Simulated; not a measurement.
# CuH: one crystal by all-electron and frozen-core methods, part 2 of 2

Aim: solve CuH at one geometry with all-electron LAPW, PAW on the default files and datasets made for this crystal, and see where they agree.

DFT PBE; a database cell (COD). «Crystal datasets» are all-electron PAW datasets made for this crystal. The steps go on from the part before.

## (4) Datasets made for this crystal

The input, input.yaml:

```yaml
crystal:
  lattice:
    - [2.8929993534, 0.0, 0.0]
    - [-1.4464996767, 2.5054109332, 0.0]
    - [0.0, 0.0, 4.614]
  atoms:
    - { symbol: Cu, position: [0.3333333333, 0.6666666667, 0.0] }
    - { symbol: Cu, position: [0.6666666667, 0.3333333333, 0.5] }
    - { symbol: H, position: [0.3333333333, 0.6666666667, 0.385] }
    - { symbol: H, position: [0.6666666667, 0.3333333333, 0.885] }
kpoints:
  mp_grid: { grid: [13, 13, 7] }
  band_path:
    path:
      - [0.0, 0.0, 0.0]
      - [0.5, 0.0, 0.0]
      - [0.3333333333, 0.3333333333, 0.0]
      - [0.0, 0.0, 0.0]
      - [0.0, 0.0, 0.5]
      - [0.5, 0.0, 0.5]
      - [0.3333333333, 0.3333333333, 0.5]
      - [0.0, 0.0, 0.5]
      - [0.5, 0.0, 0.5]
    npoints: 8
scf:
  occupations: { method: fermi_dirac, width: 0.05 }
hamiltonian:
  xc: pbe
  pseudopotentials: { kind: all_electron, datasets: crystal }
output:
  forces: true
  stress: true
  eigenvalues: true
  efg: { contact_densities: true }
```

Log:

```text
hamiltonian.pseudopotentials.datasets: crystal makes datasets for this crystal and solves the spheres of its atoms anew in each pass: cutoff 400.0 eV, the density's 1600.0 eV; for an error of 0.50 meV an atom under PBE, 2.0 meV for the cell; an energy difference from a run of another recipe may be off by several times the error for the cell, under r2SCAN by more, where some 0.1 meV an atom stays at smaller errors; H in spheres of 0.609 Å, 1 of its electrons in bands; Cu in spheres of 1.143 Å, 11 of its electrons in bands, 8 on its site; only band paths and densities of states list, in semicore columns, the levels of the semicore shells that are solved separately: 3s of Cu, 3p of Cu
Engine: dft
Pseudopotentials: kind: all_electron
Pseudopotential: Cu, paw, valence charge 19, recommended cutoff 400 eV (normal), Koelling and Harmon's equation, gaussian nucleus
Pseudopotential: H, paw, valence charge 1, recommended cutoff 400 eV (normal), Koelling and Harmon's equation, gaussian nucleus
Functional definition: PBE
  parameter kappa = 0.804
  parameter beta = 0.06672455060314922
  exchange = pbe_x(kappa = kappa, mu = beta*pi^2/3)
  correlation = pbe_c(beta = beta)
Crystal: 4 atoms, lattice volume = 33.443 Å³
Basis set: ecut = 400 eV, 603 PW (Γ), exchange–correlation on 40×40×64 points (8 copies of the dense FFT grid, shifted against one another)
Bands: 16, of which v1, the nominal top of the filled ones, is band 12 counted from 1 (11 counted from 0)
Symmetry: 12 space group operations
Space group: P63mc (ITA 186), of the structure as read, at distance tolerance 3.2e-5 Å
k-points: 84 of 1183 (time reversal used)
Non-local potential: Cu, projectors of the file, l = 0: 1, l = 1: 1, l = 2: 2
Non-local potential: H, projectors of the file, l = 0: 1, l = 1: 1
PAW form: soft (Blöchl's): semilocal exchange-correlation on the pseudo side does not see the compensation charge
PAW one-centre angular grid: Cu, 590 points (default); XC on its mesh's 1865 points in the sphere
PAW one-centre angular grid: H, 110 points (default); XC on its mesh's 1993 points in the sphere
Initial density: superposition of atomic densities (neutral atoms: chi_scale 0, normalization atom)
Initial wavefunctions: pseudopotential atomic-orbital guess
Functional: x = pbe(κ = 0.804, μ = 0.2195149727645171), c = pbe(β = 0.06672455060314922)
iter 1 solved again at ethr=3.97e-2 eV; its pass at ethr=1.00e-1 eV (dr2=9.53e0 eV) is discarded
SCF iter   1: F=—  HF=-90102.057305 eV  |F-HF|=—  |Δ(HF+E_count)|=         —  Δρ=1.82e-1  dr2=9.50e0  ethr=3.97e-2  ⟨swp⟩=2.0  Hψ=7109  notcnv=0
preconditioner: auto → none  [insulator: Δε(μ)=0.448 eV  Ē_g=8.142 eV  σ=0.050 eV  W_gap=0.98  n_scr=8 (ndim 8)  ℏωp=31.5 eV  f_vac=0.000  D(μ)=0.01/eV (n_scr^D=0)  ε∞_Penn≈15.9]
SCF iter   2: F=—  HF=-90102.909708 eV  |F-HF|=—  |Δ(HF+E_count)|=   8.52e-1  Δρ=1.67e-1  dr2=6.61e0  ethr=3.96e-2  ⟨swp⟩=3.0  Hψ=3988  notcnv=0  defer=1
iter 3 solved again at ethr=3.25e-4 eV; its pass at ethr=2.76e-2 eV (dr2=7.80e-2 eV) is discarded
SCF iter   3: F=—  HF=-90099.811960 eV  |F-HF|=—  |Δ(HF+E_count)|=    3.10e0  Δρ=1.60e-2  dr2=8.01e-2  ethr=3.25e-4  ⟨swp⟩=2.5  Hψ=6743  notcnv=0  defer=3
SCF iter   4: F=—  HF=-90099.775961 eV  |F-HF|=—  |Δ(HF+E_count)|=   3.60e-2  Δρ=7.30e-3  dr2=1.55e-2  ethr=3.25e-4  ⟨swp⟩=3.0  Hψ=2899  notcnv=0  defer=1
SCF iter   5: F=—  HF=-90099.772585 eV  |F-HF|=—  |Δ(HF+E_count)|=   3.38e-3  Δρ=3.05e-3  dr2=2.29e-3  ethr=6.45e-5  ⟨swp⟩=3.0  Hψ=3547  notcnv=0  defer=2
SCF iter   6: F=—  HF=-90099.773452 eV  |F-HF|=—  |Δ(HF+E_count)|=   8.66e-4  Δρ=1.15e-3  dr2=3.34e-4  ethr=9.56e-6  ⟨swp⟩=2.0  Hψ=2884  notcnv=0  defer=2
SCF iter   7: F=—  HF=-90099.773386 eV  |F-HF|=—  |Δ(HF+E_count)|=   6.57e-5  Δρ=4.07e-4  dr2=4.14e-5  ethr=1.39e-6  ⟨swp⟩=2.1  Hψ=2370  notcnv=0
SCF iter   8: F=—  HF=-90099.773380 eV  |F-HF|=—  |Δ(HF+E_count)|=   5.75e-6  Δρ=8.42e-5  dr2=1.77e-6  ethr=1.73e-7  ⟨swp⟩=2.4  Hψ=2411  notcnv=0
SCF iter   9: F=-90099.773380 eV  HF=-90099.773380 eV  |F-HF|=8.64e-8  |Δ(HF+E_count)|=   3.99e-7  Δρ=1.59e-5  dr2=5.54e-8  ethr=7.36e-9  ⟨swp⟩=2.7  Hψ=2472  notcnv=0
SCF 1 converged in 9 iterations: F = -90099.773373 eV  dr2 = 5.54e-8
  Residual-converged pass: ⟨swp⟩=3.5  Hψ=3459  notcnv=0  max |occ|·‖R‖ = 6.6e-6 eV (tolerance 6.7e-6 eV)  dr2=6.15e-8  dr2_onsite=8.35e-8  max |Δocc| = 6.2e-11
NSCF: frozen V_eff on 65 k-points
SCF converged after 9 iterations
Free energy (F): -90099.773373 eV
Harris-Foulkes:  -90099.773373 eV  (|F-HF|=8.64e-8)
Internal energy: -90099.773348 eV  (E = F + TS)
E sigma→0 (E₀):  -90099.773361 eV
Entropy (-TS):   -0.000025 eV (-0.006 meV/atom)
Past the cutoff: the bands carry plane waves up to 1.75 times it, of which those up to 1.5 times it add -0.000163 eV an atom, each by itself; the spheres take 0.000154 eV an atom off the energy for waves past 1.75 times it
By the cutoff:   a pressure is off by up to 0.009 GPa (1.2 times the spheres' own share and the shells' term, over an atom's volume, and 0.004 GPa: a bound that held against runs at twice the plane waves)
Past the cutoffs: a stress includes 0.0040 GPa for waves and charges beyond them, in addition to the slope of what the spheres take
In the spheres:  the bands' charges fall short by 1.3e-6 e at most (sound up to 1e-3), those of shells solved beside the bands by 8.5e-8 e (sound up to 5e-4)
Fermi energy:    12.536476 eV
--- Per-component energies (eV) ---
  The terms above E_closure are by the made datasets' own strengths, without shells solved beside the bands.
--- Forces (eV/Å), atoms counted from 1 ---
  atom   1  Cu     0.00000000     0.00000000     0.04610521
  atom   2  Cu     0.00000000    -0.00000000     0.04610521
  atom   3  H     -0.00000000     0.00000000    -0.04610459
  atom   4  H      0.00000000    -0.00000000    -0.04610459
  max |Σ_I F_I| component: 1.24e-6 eV/Å
--- Stress (GPa, compression-positive) ---
       -3.020270      -0.000000       0.000000
       -0.000000      -3.020270       0.000000
        0.000000       0.000000      -3.324360
  P = ⅓ Tr σ = -3.1216 GPa (-31.216 kbar)
  It holds what live shells' own plane waves past their cutoff add
--- PAW observables at the nuclei: V_zz in 10²¹ V/m², potentials from the cell's mean, atoms counted from 1 ---
  atom   1  Cu V_zz =    +0.502105   η = 0.0000   by run symmetry: allowed
            electrostatic potential = -3757.047524 V   contact ρ = 147619.113461 e/Å³
  atom   2  Cu V_zz =    +0.502105   η = 0.0000   by run symmetry: allowed
            electrostatic potential = -3757.047524 V   contact ρ = 147619.113461 e/Å³
  atom   3  H  V_zz =    -0.080002   η = 0.0000   by run symmetry: allowed
            electrostatic potential = -44.925120 V   contact ρ = 2.761924 e/Å³
  atom   4  H  V_zz =    -0.080002   η = 0.0000   by run symmetry: allowed
            electrostatic potential = -44.925120 V   contact ρ = 2.761924 e/Å³
--- Band table (eV; the first three rows and the last of 84) ---
  k-point 0: bands = ["1.2477", "4.8356", "9.0217", "9.0217", "9.0250", "9.1575", "9.1575", "9.3582", "9.3582", "9.4699", "9.8835", "9.8835", "12.7942", "21.4071"]
  k-point 1: bands = ["1.3822", "4.6099", "8.9811", "8.9970", "8.9970", "9.1325", "9.1325", "9.1472", "9.4160", "9.4160", "9.8762", "9.8762", "13.6107", "21.2263"]
  k-point 2: bands = ["1.7767", "3.9938", "8.7665", "8.8659", "8.9660", "8.9660", "9.0726", "9.0726", "9.5396", "9.5396", "9.8455", "9.8455", "15.3745", "20.5988"]
  k-point 83: bands = ["5.5789", "5.6600", "8.4553", "8.4821", "8.6620", "8.7180", "9.3910", "9.4657", "9.8331", "9.8660", "11.4381", "11.5809", "14.6910", "14.7736"]
```

Run time: 28 s. Hardware: 1 thread, shared host.

This run gives: pressure -3.12 GPa; gap 0.55 eV; largest force 0.046 eV/Å; Vzz Cu1 0.50 (η = 0.00), H3 -0.08 (η = 0.00) (10²¹ V/m²).

| atom | contact density (e/Å³) |
| --- | --- |
| Cu1 | 147619.1 |
| H3 | 2.761924 |

## (5) Side by side

Highest filled and lowest empty level at the labelled points (eV from each run's valence-band top):

| point | LAPW top | LAPW bottom | PAW top | PAW bottom | crystal datasets top | crystal datasets bottom |
| --- | --- | --- | --- | --- | --- | --- |
| Γ | -2.36 | 0.55 | -2.37 | 0.55 | -2.36 | 0.55 |
| M | -1.40 | 2.25 | -1.40 | 2.25 | -1.40 | 2.25 |
| K | -0.63 | 0.92 | -0.63 | 0.92 | -0.63 | 0.92 |
| Γ | -2.36 | 0.55 | -2.37 | 0.55 | -2.36 | 0.55 |
| A | -2.52 | 6.17 | -2.52 | 6.17 | -2.52 | 6.17 |
| L | -2.01 | 1.46 | -2.01 | 1.46 | -2.01 | 1.46 |
| H | -0.62 | 2.66 | -0.62 | 2.66 | -0.62 | 2.66 |
| A | -2.52 | 6.17 | -2.52 | 6.17 | -2.52 | 6.17 |
| L | -2.01 | 1.46 | -2.01 | 1.46 | -2.01 | 1.46 |

| method | pressure (GPa) | gap (eV) | largest force (eV/Å) | Vzz Cu1 (10²¹ V/m²) | Vzz H3 (10²¹ V/m²) | SCF cycles, all passes |
| --- | --- | --- | --- | --- | --- | --- |
| LAPW | -3.12 | 0.55 | 0.046 | – | – | 8 |
| PAW | -3.16 | 0.55 | 0.046 | 0.49 | -0.08 | 6 |
| crystal datasets | -3.12 | 0.55 | 0.046 | 0.50 | -0.08 | 9 |

## (6) Summary of results

This closing draws on all 2 parts.

| quantity | value |
| --- | --- |
| pressure | LAPW -3.12, PAW -3.16, crystal datasets -3.12 GPa |
| gap (LAPW) | 0.55 eV |
| largest force | LAPW 0.046, PAW 0.046, crystal datasets 0.046 eV/Å |
| Bader charges (PAW) | Cu1 +0.36, H3 -0.36 e |

In words: The pressure of -3.1 GPa pushes the cell to shrink, with the atoms held in place. A gap opens: 0.55 eV. It is the Kohn-Sham gap of a semilocal functional, which mostly lies below the gap found in experiment. Cu 3d states make 61 % of the projected weight in the top eV of the valence band. The projection holds only the free atom's occupied shells (Cu 4s, Cu 3d, H 1s in this range). The field gradient at Cu1, the largest by crystal datasets, is 0.49 by PAW and 0.50 by crystal datasets (10²¹ V/m²), within 5 %. PAW lies -0.04 GPa from LAPW in pressure and less than 0.01 eV in the gap. The forces differ by at most 1 meV/Å in a component, on a largest force of 0.046 eV/Å.
